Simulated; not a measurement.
A crystal relaxed with r2SCAN in a plane-wave code has space group I-4m2 (No. 119) and a = 4.540 Å, c = 19.302 Å.

```csv
atom,site,x,y,z
Al,2a,0.0000,0.0000,0.0000
Sb,4f,0.5000,0.0000,0.4239
Xx,4e,0.0000,0.0000,0.3365
Sb,2c,0.0000,0.5000,0.2500
```

With r2SCAN the gap is 0.61 eV and direct, at Γ. With HSE06 the gap is 0.85 eV and direct, at Γ. Meshes: r2SCAN 8×8×8, HSE06 4×4×4.

Problem. Which element is Xx?
A. In
B. B
C. Tl
D. Ga

Solution. A. Xx is In: an ordered 6-atom cell of AlIn2Sb3 on the zincblende lattice (I-4m2). Around Al lie 4 Sb at 2.70 Å; around Sb lie 2 Al at 2.70 Å and 2 In at 2.83 Å; around In lie 4 Sb at 2.82–2.83 Å; around Sb lie 4 In at 2.82 Å.

These are computed values for a spin-unpolarised cell that may be hypothetical; none is a measurement.

No spin-orbit coupling is included; it can move band edges with weight on the heavy atoms by tenths of an eV.

Time and hardware: 6 timed runs behind this (inputs of 6 atoms) took 29 s to 4.7 min of wall time each (median 1.8 min), on 4 threads of Arm Neoverse V1. The hosts were shared with other jobs. The program was a development build.
